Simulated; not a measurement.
# Relaxation of W2N, part 2 of 2

Aim: in W2N, a structure type of another compound, with these elements put in, relax cell and atoms at 5 GPa, then read levels, charges and fields where it ends.

DFT, PBE, spin-orbit coupling, plane waves, PAW. Relaxing cell and atoms at 5 GPa. Earlier steps stand in the parts before.

## Step 3: The output, continued

The log, continued:

```text
SCF iter   4: F=-42406.207125 eV  HF=-42406.207125 eV  |F-HF|=8.73e-10  |Δ(HF+E_count)|=   6.92e-9  Δρ=2.89e-6  dr2=2.90e-9  dr2_m=0.00e0 (ungated)  ethr=1.43e-11  |M|=0.00e0 ∫|m|=0.00e0 μB  |m|>n=0.0e0 m-floor=0.0e0 τ_xc=0.0e0  ⟨swp⟩=11.0  Hψ=4470  notcnv=0
SCF 6 converged in 4 iterations: F = -42406.207125 eV  dr2 = 2.90e-9
relax step   6: F+E_penalty+E_count = -42406.20712523 eV  Δ(F+E_penalty+E_count) = +5.978e-5 eV  max|allowed force component| = 1.977e-5 eV/Å  Δτ_max = 0.0003 Å  P = +5.000 GPa  Ω = 72.276 Å³  energy of the carried Pulay correction = -2.449e-3 eV  (4 SCF iters, dr2 threshold 9.45e-9 eV, accepted)
Projection manifold: j_resolved (fully-relativistic pseudo-atomic orbitals)
Initial wavefunctions: pseudopotential atomic-orbital guess (no wavefunctions were taken with the density)
iter 1 solved again at ethr=1.35e-8 eV; its pass at ethr=3.10e-3 eV (dr2=8.91e-6 eV) is discarded
SCF iter   1: F=—  HF=-42406.210682 eV  |F-HF|=—  |Δ(HF+E_count)|=         —  Δρ=2.10e-4  dr2=2.86e-6  dr2_m=0.00e0 (ungated)  ethr=1.35e-8  |M|=0.00e0 ∫|m|=0.00e0 μB  |m|>n=0.0e0 m-floor=0.0e0 τ_xc=0.0e0  β_m=0.30  ⟨swp⟩=4.0  Hψ=5609  notcnv=0
preconditioner: auto → Kerker (q_TF=auto, 2.687 Å⁻¹)  [metal: Δε(μ)=0.045 eV  Ē_g=8.012 eV  σ=0.034 eV  W_gap=0.31  n_scr=22 (ndim 8)  ℏωp=25.5 eV  f_vac=0.000  D(μ)=2.94/eV (n_scr^D=22)]
spin=Noncollinear: Kerker preconditioning applied to the charge; magnetization (m_x, m_y, m_z) channels mix plain (no charge-response kernel on spin).
SCF iter   2: F=—  HF=-42406.210697 eV  |F-HF|=—  |Δ(HF+E_count)|=   1.48e-5  Δρ=1.49e-4  dr2=1.26e-6  dr2_m=0.00e0 (ungated)  ethr=4.34e-9  |M|=0.00e0 ∫|m|=0.00e0 μB  |m|>n=0.0e0 m-floor=0.0e0 τ_xc=0.0e0  β_m=0.58  ⟨swp⟩=1.6  Hψ=744  notcnv=0
SCF iter   3: F=—  HF=-42406.210710 eV  |F-HF|=—  |Δ(HF+E_count)|=   1.31e-5  Δρ=2.67e-5  dr2=5.42e-8  dr2_m=0.00e0 (ungated)  ethr=1.91e-9  |M|=0.00e0 ∫|m|=0.00e0 μB  |m|>n=0.0e0 m-floor=0.0e0 τ_xc=0.0e0  β_m=0.62  ⟨swp⟩=2.0  Hψ=917  notcnv=0
SCF iter   4: F=—  HF=-42406.210711 eV  |F-HF|=—  |Δ(HF+E_count)|=   3.42e-7  Δρ=2.55e-6  dr2=1.53e-9  dr2_m=0.00e0 (ungated)  ethr=8.21e-11  |M|=0.00e0 ∫|m|=0.00e0 μB  |m|>n=0.0e0 m-floor=0.0e0 τ_xc=0.0e0  β_m=0.81  ⟨swp⟩=2.1  Hψ=1044  notcnv=0
SCF iter   5: F=-42406.210711 eV  HF=-42406.210711 eV  |F-HF|=2.18e-11  |Δ(HF+E_count)|=   2.56e-9  Δρ=2.16e-7  dr2=4.70e-11  dr2_m=0.00e0 (ungated)  ethr=1.00e-12  |M|=0.00e0 ∫|m|=0.00e0 μB  |m|>n=0.0e0 m-floor=0.0e0 τ_xc=0.0e0  ⟨swp⟩=5.4  Hψ=3814  notcnv=0
SCF 7 converged in 5 iterations: F = -42406.210711 eV  dr2 = 4.70e-11
relax step   7: F+E_penalty+E_count = -42406.21071055 eV  Δ(F+E_penalty+E_count) = -3.585e-3 eV  max|allowed force component| = 1.022e-4 eV/Å  Δτ_max = 0.0000 Å  P = +5.062 GPa  Ω = 72.276 Å³  stress off target by 1.07e-1 GPa  SCF on the basis re-selected at this cell (its energy is not comparable with the rows above)  (5 SCF iters)
basis re-selected at this cell: Δ(F+E_penalty+E_count) = -3.585e-3 eV, ΔP = +0.062 GPa vs the last step (what re-selecting the basis moved, of the pressure what is left beyond the Pulay correction that the steps carried, after the strain that the cell walked since its last selection, with what the two solves' SCF thresholds leave and, on support functions, any second-order correction that the steps lacked; it is no measure of the basis error at this ecutwfc). This SCF's stress stands 1.07e-1 GPa from its target on what of the cell is left free (relax.cell.stress_tol is 5.00e-2 GPa) and its largest allowed force component is 1.02e-4 eV/Å (relax.f_tol is 3.00e-2 eV/Å): not within both, so this SCF does not close the relaxation
Crystal: 6 atoms, lattice volume = 72.288 Å³
Projection manifold: j_resolved (fully-relativistic pseudo-atomic orbitals)
iter 1 solved again at ethr=2.53e-9 eV; its pass at ethr=3.10e-3 eV (dr2=1.67e-6 eV) is discarded
SCF iter   1: F=—  HF=-42406.211052 eV  |F-HF|=—  |Δ(HF+E_count)|=         —  Δρ=7.33e-5  dr2=2.21e-6  dr2_m=0.00e0 (ungated)  ethr=2.53e-9  |M|=0.00e0 ∫|m|=0.00e0 μB  |m|>n=0.0e0 m-floor=0.0e0 τ_xc=0.0e0  β_m=0.30  ⟨swp⟩=3.1  Hψ=3041  notcnv=0
preconditioner: auto → Kerker (q_TF=auto, 2.687 Å⁻¹)  [metal: Δε(μ)=0.046 eV  Ē_g=8.010 eV  σ=0.034 eV  W_gap=0.32  n_scr=22 (ndim 8)  ℏωp=25.5 eV  f_vac=0.000  D(μ)=2.94/eV (n_scr^D=22)]
spin=Noncollinear: Kerker preconditioning applied to the charge; magnetization (m_x, m_y, m_z) channels mix plain (no charge-response kernel on spin).
SCF iter   2: F=—  HF=-42406.211052 eV  |F-HF|=—  |Δ(HF+E_count)|=   3.42e-7  Δρ=5.20e-5  dr2=1.07e-6  dr2_m=0.00e0 (ungated)  ethr=2.53e-9  |M|=0.00e0 ∫|m|=0.00e0 μB  |m|>n=0.0e0 m-floor=0.0e0 τ_xc=0.0e0  β_m=0.63  ⟨swp⟩=1.1  Hψ=721  notcnv=0
SCF iter   3: F=—  HF=-42406.211052 eV  |F-HF|=—  |Δ(HF+E_count)|=   3.49e-7  Δρ=1.13e-5  dr2=7.83e-8  dr2_m=0.00e0 (ungated)  ethr=1.63e-9  |M|=0.00e0 ∫|m|=0.00e0 μB  |m|>n=0.0e0 m-floor=0.0e0 τ_xc=0.0e0  β_m=0.64  ⟨swp⟩=2.8  Hψ=1032  notcnv=0
SCF iter   4: F=-42406.211052 eV  HF=-42406.211052 eV  |F-HF|=5.09e-11  |Δ(HF+E_count)|=   2.03e-8  Δρ=3.03e-6  dr2=2.43e-9  dr2_m=0.00e0 (ungated)  ethr=4.36e-11  |M|=0.00e0 ∫|m|=0.00e0 μB  |m|>n=0.0e0 m-floor=0.0e0 τ_xc=0.0e0  ⟨swp⟩=11.2  Hψ=4523  notcnv=0
SCF 8 converged in 4 iterations: F = -42406.211052 eV  dr2 = 2.43e-9
relax step   8: F+E_penalty+E_count = -42406.21105172 eV  Δ(F+E_penalty+E_count) = -3.412e-4 eV  max|allowed force component| = 1.098e-4 eV/Å  Δτ_max = 0.0002 Å  P = +5.001 GPa  Ω = 72.288 Å³  energy of the carried Pulay correction = -2.573e-5 eV  (4 SCF iters, dr2 threshold 2.88e-8 eV, accepted)
Projection manifold: j_resolved (fully-relativistic pseudo-atomic orbitals)
iter 1 solved again at ethr=9.68e-9 eV; its pass at ethr=3.10e-3 eV (dr2=6.39e-6 eV) is discarded
SCF iter   1: F=—  HF=-42406.211054 eV  |F-HF|=—  |Δ(HF+E_count)|=         —  Δρ=3.63e-6  dr2=2.66e-9  dr2_m=0.00e0 (ungated)  ethr=9.68e-9  |M|=0.00e0 ∫|m|=0.00e0 μB  |m|>n=0.0e0 m-floor=0.0e0 τ_xc=0.0e0  β_m=0.30  ⟨swp⟩=4.0  Hψ=5664  notcnv=0
spin=Noncollinear: Kerker preconditioning applied to the charge; magnetization (m_x, m_y, m_z) channels mix plain (no charge-response kernel on spin).
SCF iter   2: F=—  HF=-42406.211055 eV  |F-HF|=—  |Δ(HF+E_count)|=   1.18e-6  Δρ=2.68e-6  dr2=1.59e-9  dr2_m=0.00e0 (ungated)  ethr=4.03e-12  |M|=0.00e0 ∫|m|=0.00e0 μB  |m|>n=0.0e0 m-floor=0.0e0 τ_xc=0.0e0  β_m=0.65  ⟨swp⟩=3.1  Hψ=1480  notcnv=0
SCF iter   3: F=—  HF=-42406.211055 eV  |F-HF|=—  |Δ(HF+E_count)|=  6.55e-10  Δρ=5.47e-7  dr2=1.57e-10  dr2_m=0.00e0 (ungated)  ethr=2.41e-12  |M|=0.00e0 ∫|m|=0.00e0 μB  |m|>n=0.0e0 m-floor=0.0e0 τ_xc=0.0e0  β_m=0.59  ⟨swp⟩=2.5  Hψ=1209  notcnv=0
SCF iter   4: F=-42406.211055 eV  HF=-42406.211055 eV  |F-HF|=3.64e-11  |Δ(HF+E_count)|=  4.37e-11  Δρ=2.39e-7  dr2=2.20e-11  dr2_m=0.00e0 (ungated)  ethr=1.00e-12  |M|=0.00e0 ∫|m|=0.00e0 μB  |m|>n=0.0e0 m-floor=0.0e0 τ_xc=0.0e0  ⟨swp⟩=7.2  Hψ=3117  notcnv=0
SCF 9 converged in 4 iterations: F = -42406.211055 eV  dr2 = 2.20e-11
relax step   9: F+E_penalty+E_count = -42406.21105525 eV  Δ(F+E_penalty+E_count) = -3.534e-6 eV  max|allowed force component| = 8.826e-5 eV/Å  Δτ_max = 0.0000 Å  P = +5.001 GPa  Ω = 72.288 Å³  stress off target by 1.81e-3 GPa  SCF on the basis re-selected at this cell (its energy is not comparable with the rows above)  (4 SCF iters)
basis re-selected at this cell: Δ(F+E_penalty+E_count) = -3.534e-6 eV, ΔP = +0.000 GPa vs the last step (what re-selecting the basis moved, of the pressure what is left beyond the Pulay correction that the steps carried, after the strain that the cell walked since its last selection, with what the two solves' SCF thresholds leave and, on support functions, any second-order correction that the steps lacked; it is no measure of the basis error at this ecutwfc). This SCF's stress stands 1.81e-3 GPa from its target on what of the cell is left free (relax.cell.stress_tol is 5.00e-2 GPa) and its largest allowed force component is 8.83e-5 eV/Å (relax.f_tol is 3.00e-2 eV/Å): within both
SCF converged after 4 iterations
Magnetization: |M| = 0.0000 μB,  M = (+0.0000, +0.0000, +0.0000) μB
Absolute magnetization: 0.0000 μB (∫|m|)
  site 0: m = (+0.0000, +0.0000, +0.0000) μB, |m| = 0.0000 μB  (R = 0.87 Å)
  site 1: m = (+0.0000, +0.0000, +0.0000) μB, |m| = 0.0000 μB  (R = 0.87 Å)
  site 2: m = (+0.0000, +0.0000, +0.0000) μB, |m| = 0.0000 μB  (R = 0.87 Å)
  site 3: m = (+0.0000, +0.0000, +0.0000) μB, |m| = 0.0000 μB  (R = 0.87 Å)
  site 4: m = (+0.0000, +0.0000, +0.0000) μB, |m| = 0.0000 μB  (R = 0.87 Å)
  site 5: m = (+0.0000, +0.0000, +0.0000) μB, |m| = 0.0000 μB  (R = 0.87 Å)
Free energy (F): -42406.211055 eV
Harris-Foulkes:  -42406.211055 eV  (|F-HF|=3.64e-11)
Internal energy: -42406.199350 eV  (E = F + TS)
E sigma→0 (E₀):  -42406.205203 eV
Entropy (-TS):   -0.011705 eV (-1.951 meV/atom)
Fermi energy:    22.823191 eV
--- Per-component energies (eV) ---
  E_band       = -257.820112
  E_kinetic    = 2074.004779
  E_local      = -2607.449419  (includes V_loc(G=0)·N_el)
  E_nonlocal   = 73.642195
  E_hartree    = 923.909936
  E_xc         = -1189.705551
  E_vxc        = -1111.746720  (∫ρ·V_xc dr)
  E_paw        = -34587.900576  (= ΣΔE_a)
  E_vpaw       = -534.090826  (= ΣTr[D̂ρ^β])
  E_aug_tail   = -0.000001  (compensation charges beyond the density's cutoff)
  E_ewald      = -7092.700714
  E_smearing   = -0.011705  (= −TS)
  E_closure    = 0.000000  (closes the sum)
  Σ components = -42406.211055   (vs F -42406.211055, Δ=0.00e0)
--- Forces (eV/Å), atoms counted from 1 ---
  atom   1  W      0.00000000     0.00000000    -0.00008826
  atom   2  W     -0.00000000     0.00000000    -0.00008826
  atom   3  W     -0.00000000    -0.00000000     0.00008826
  atom   4  W      0.00000000    -0.00000000     0.00008826
  atom   5  N     -0.00000000    -0.00000000     0.00000000
  atom   6  N      0.00000000     0.00000000    -0.00000000
  max |Σ_I F_I| component: 1.73e-18 eV/Å
--- Stress (GPa, compression-positive) ---
        5.001812      -0.000000      -0.000000
       -0.000000       5.001812       0.000000
       -0.000000       0.000000       4.998670
  P = ⅓ Tr σ = 5.0008 GPa (50.008 kbar)
--- Band table (eV; the first three rows and the last of 18) ---
  k-point 0: bands = ["-51.8789", "-51.8789", "-51.7881", "-51.7881", "-51.7738", "-51.7738", "-51.7505", "-51.7505", "-23.4089", "-23.4089", "-23.3582", "-23.3582", "-23.3373", "-23.3373", "-23.0625", "-23.0625", "-14.0134", "-14.0134", "-13.7945", "-13.7945", "-13.7531", "-13.7531", "-13.7366", "-13.7366", "-13.7204", "-13.7204", "-13.5684", "-13.5684", "-13.0369", "-13.0369", "-12.9966", "-12.9966", "4.1812", "4.1812", "5.1879", "5.1879", "14.9548", "14.9548", "15.6409", "15.6409", "15.9906", "15.9906", "16.2625", "16.2625", "16.4881", "16.4881", "16.5304", "16.5304", "16.9865", "16.9865", "17.0441", "17.0441", "17.6488", "17.6488", "20.2663", "20.2663", "20.5054", "20.5054", "21.4151", "21.4151", "21.5078", "21.5078", "21.6033", "21.6033", "21.8258", "21.8258", "22.2784", "22.2784", "22.5804", "22.5804", "23.5604", "23.5604", "25.0747", "25.0747", "25.5846", "25.5846", "25.7489", "25.7489", "26.0188", "26.0188"]
  k-point 1: bands = ["-51.8683", "-51.8683", "-51.7922", "-51.7922", "-51.7736", "-51.7736", "-51.7574", "-51.7574", "-23.3881", "-23.3881", "-23.3580", "-23.3580", "-23.3283", "-23.3283", "-23.0951", "-23.0951", "-13.9672", "-13.9672", "-13.8717", "-13.8717", "-13.8383", "-13.8383", "-13.6863", "-13.6863", "-13.6065", "-13.6065", "-13.4960", "-13.4960", "-13.1175", "-13.1175", "-13.0381", "-13.0381", "4.3284", "4.3284", "5.1154", "5.1154", "14.7225", "14.7225", "14.8744", "14.8744", "15.9635", "15.9635", "16.2478", "16.2478", "16.6617", "16.6617", "17.0299", "17.0299", "17.2825", "17.2825", "17.7336", "17.7336", "17.8707", "17.8707", "19.9312", "19.9312", "19.9387", "19.9387", "20.6849", "20.6849", "20.8654", "20.8654", "21.1535", "21.1535", "22.6607", "22.6607", "23.1308", "23.1308", "23.1508", "23.1508", "23.3003", "23.3003", "24.8550", "24.8550", "25.0701", "25.0701", "25.7380", "25.7380", "25.7829", "25.7829"]
  k-point 2: bands = ["-51.8412", "-51.8412", "-51.8102", "-51.8102", "-51.7724", "-51.7724", "-51.7680", "-51.7680", "-23.3634", "-23.3634", "-23.3583", "-23.3583", "-23.2735", "-23.2735", "-23.1781", "-23.1781", "-13.9500", "-13.9500", "-13.9393", "-13.9393", "-13.7595", "-13.7595", "-13.6496", "-13.6496", "-13.5162", "-13.5162", "-13.4514", "-13.4514", "-13.2187", "-13.2187", "-13.1384", "-13.1384", "4.6265", "4.6265", "4.9082", "4.9082", "14.7435", "14.7435", "15.2342", "15.2342", "16.1435", "16.1435", "16.2530", "16.2530", "16.7741", "16.7741", "17.1553", "17.1553", "17.2532", "17.2532", "17.4339", "17.4339", "18.1375", "18.1375", "18.5420", "18.5420", "18.5487", "18.5487", "19.4203", "19.4203", "21.9157", "21.9157", "22.0553", "22.0553", "23.0502", "23.0502", "23.2000", "23.2000", "23.3140", "23.3140", "23.9768", "23.9768", "24.3563", "24.3563", "25.2396", "25.2396", "25.7981", "25.7981", "25.9120", "25.9120"]
  k-point 17: bands = ["-51.8196", "-51.8196", "-51.7982", "-51.7982", "-51.7938", "-51.7938", "-51.7798", "-51.7798", "-23.3455", "-23.3455", "-23.3105", "-23.3105", "-23.3022", "-23.3022", "-23.2324", "-23.2324", "-14.0497", "-14.0497", "-14.0179", "-14.0179", "-13.7461", "-13.7461", "-13.6198", "-13.6198", "-13.4944", "-13.4944", "-13.4094", "-13.4094", "-13.2019", "-13.2019", "-13.1319", "-13.1319", "5.8651", "5.8651", "6.2173", "6.2173", "13.0518", "13.0518", "13.2042", "13.2042", "13.9949", "13.9949", "14.2495", "14.2495", "15.1242", "15.1242", "15.6740", "15.6740", "18.4324", "18.4324", "18.9882", "18.9882", "19.3608", "19.3608", "19.4953", "19.4953", "20.0037", "20.0037", "20.3704", "20.3704", "20.5604", "20.5604", "21.4447", "21.4447", "22.2876", "22.2876", "23.5658", "23.5658", "23.7738", "23.7738", "24.7118", "24.7118", "24.7414", "24.7414", "25.1092", "25.1092", "25.3384", "25.3384", "26.0942", "26.0942"]
--- Relaxed structure (7 steps of the walk, 7 accepted, 2 SCFs on fresh bases) ---
  F+E_penalty+E_count = -42406.21105525 eV   max|allowed force component| = 8.826e-5 eV/Å   (the final SCF, on the basis selected at the relaxed cell)
  cell:  # Å, volume = 72.2876 Å³
    - [8.869958690114536e-35, 4.275854479719897, -1.761757312243439e-33]
    - [4.275854479719897, 2.844503993726386e-34, 7.340655467680996e-34]
    - [2.1379272398599487, 2.1379272398599487, -3.9538299537938486]
  atoms:
    - { symbol: W, position: [0.266310308863035, 0.266310308863035, 0.46737938227393] }
    - { symbol: W, position: [0.016310308863035083, 0.5163103088630351, 0.9673793822739298] }
    - { symbol: W, position: [0.48368969113696497, 0.983689691136965, 0.032620617726070014] }
    - { symbol: W, position: [0.7336896911369649, 0.7336896911369649, 0.5326206177260702] }
    - { symbol: N, position: [-1.98073187128447e-34, 3.043761450939522e-34, 2.6416110633313432e-34] }
    - { symbol: N, position: [0.75, 0.25, 0.5] }
--- Löwdin populations: 6 sites ---
  site symbol       q [e]
     0      W     13.5504
     1      W     13.5504
     2      W     13.5504
     3      W     13.5504
     4      N      5.6690
     5      N      5.6690
  spilling = 0.006974 (of n_electrons = 66.000000)
--- Bader charges: 6 sites ---
  site symbol  charge [e]  shift [e]  m_x [muB]  m_y [muB]  m_z [muB]
     0      W      0.8120     0.0014     0.0000     0.0000     0.0000
     1      W      0.8120     0.0014     0.0000     0.0000     0.0000
     2      W      0.8119     0.0014     0.0000     0.0000     0.0000
     3      W      0.8120     0.0014     0.0000     0.0000     0.0000
     4      N     -1.6239     0.0027     0.0000     0.0000     0.0000
     5      N     -1.6239     0.0027     0.0000     0.0000     0.0000
  estimated error of the sums over rays = 9.8e-4 e
```

Wall time 97 s (2 threads of Intel Xeon 6975P-C (Granite Rapids), shared host); peak memory 0.69 GiB.

Step by step:

| step | energy from step 1 (eV/cell) | largest force component (eV/Å) | pressure (GPa) | volume (Å³) |
| --- | --- | --- | --- | --- |
| 1 | 0.0000 | 1.0460 | 13.82 | 71.09 |
| 2 | -0.2091 | 0.0118 | 6.13 | 72.06 |
| 3 | -0.2213 | 0.0179 | 4.10 | 72.46 |
| 4 | -0.2162 | 0.0298 | 5.02 | 72.27 |
| 5 | -0.2166 | 0.0047 | 5.00 | 72.28 |
| 6 | -0.2165 | 0.0000 | 5.00 | 72.28 |
| 7 | -0.2201 | 0.0001 | 5.06 | 72.28 |
| 8 | -0.2205 | 0.0001 | 5.00 | 72.29 |
| 9 | -0.2205 | 0.0001 | 5.00 | 72.29 |

Step 1 is the start. Steps 7, 9 repeat the geometry before on a plane-wave basis chosen anew for that cell, so the energy can jump there without any move; the table keeps such jumps.

| input's cell | before | after | change |
| --- | --- | --- | --- |
| a (Å) | 4.210 | 4.276 | +1.6 % |
| b (Å) | 4.210 | 4.276 | +1.6 % |
| c (Å) | 4.994 | 4.977 | -0.3 % |
| α (°) | 65.07 | 64.56 | -0.51° |
| β (°) | 65.07 | 64.56 | -0.51° |
| volume (Å³/atom) | 11.85 | 12.05 | +1.7 % |

The largest move, 0.07 Å, apart from the change of the cell, is shared by several atoms, W2 among them.

With a target pressure of 5 GPa the walk minimises the enthalpy, not the energy.

## Step 4: Total and projected density of states

Counts of states in windows (eV from the Fermi level; Gaussian smearing of 0.1 eV), total and projected:

| from | to | total | N p | W s | W d |
| --- | --- | --- | --- | --- | --- |
| -8.0 | -7.0 | 4.08 | 2.30 | 0.21 | 1.44 |
| -7.0 | -6.0 | 2.55 | 1.48 | 0.08 | 0.91 |
| -6.0 | -5.0 | 1.61 | 0.43 | 0.19 | 0.95 |
| -5.0 | -4.0 | 3.78 | 0.35 | 0.44 | 2.87 |
| -4.0 | -3.0 | 3.95 | 0.30 | 0.21 | 3.32 |
| -3.0 | -2.0 | 4.37 | 0.39 | 0.29 | 3.49 |
| -2.0 | -1.0 | 2.09 | 0.12 | 0.06 | 1.84 |
| -1.0 | 0.0 | 2.58 | 0.20 | 0.06 | 2.22 |
| 0.0 | 1.0 | 3.68 | 0.26 | 0.08 | 3.19 |
| 1.0 | 2.0 | 4.95 | 0.33 | 0.12 | 4.32 |

The bands computed are complete only to about 2.5 eV above the Fermi level.

## Step 5: Atomic charges

Gathered by element (positive charge: electrons given up): Löwdin charges also hold the electrons that the projection spills.

| element | atoms | Bader charge (e) | Bader volume (Å³) | Löwdin charge (e) |
| --- | --- | --- | --- | --- |
| W | 4 | +0.81 | 13.8 | +0.45 |
| N | 2 | -1.62 | 8.4 | -0.67 |

The Löwdin projection spills 0.7 % of the electrons and depends on the orbitals chosen; where it disagrees with Bader's partition, neither is an observable.

## Step 6: Real-space fields

Maps in the plane spanned by a and b at height 0.500 along c (axes of the input's cell), one cell: a runs left to right (13 points from zero), b bottom to top (13 points), 90° apart. Near the nuclei they are pseudo-fields.

Valence density. Ten steps from '0' (0.19 e/Å³) to '9' (5.39 e/Å³), finer at the low end (step k begins (100^(k/10) - 1)/99 of the way up):
```
2222222357764
3210012489996
4200012699997
3200012589997
3211112478985
2222222245543
2346542234543
3589874357764
4799985478985
4799995579986
4699984468875
2467753345653
2234332234442
```

ELF less spin currents. Ten even steps from '0' (0.07) to '9' (0.80):
```
3543354125641
2444443278785
2343342383076
2343342386386
2544454258873
3432244211211
2123322235542
1278851389996
1583681596399
1670382593089
1487871499898
1156631269984
3322223211111
```

Atoms within 0.2 Å of the plane, in fractions of a and b: W at (0.27, 0.27), W at (0.73, 0.73), N at (0.75, 0.25).

## Step 7: What came out

This closing draws on all 2 parts.

| quantity | value |
| --- | --- |
| moves | 6 |
| largest move | 0.07 Å (W) |
| space group (0.01 Å), before / after | I4_1/amd / I4_1/amd |
| cell | a = 4.276 Å, b = 4.276 Å, c = 4.977 Å, α = 64.56°, β = 64.56°, γ = 90.00° |
| volume | 12.05 Å³/atom (+1.7 %) |
| pressure at the end | 5.00 GPa |
| character | metal |
| density of states, mean within 0.25 eV of the Fermi level | 3.2 per eV per cell |
| Bader charges | W +0.81, N -1.62 e |
| moments | none |

What this shows: The volume grew by 1.7 %, and the largest move of an atom is 0.07 Å apart from the change of the cell. With 16 symmetry operations imposed, the end may be a saddle point towards distortions that break them. It is a metal; within 0.25 eV of the Fermi level the density of states averages 3.2 per eV per cell, mostly W d (86 %). No moment forms. No starting moment was given, so this is set by the input, not found. By Bader's partition W gives up most (+0.81 e) and N takes most (-1.62 e).

Caveats: the k mesh is coarse for a cell without a gap.
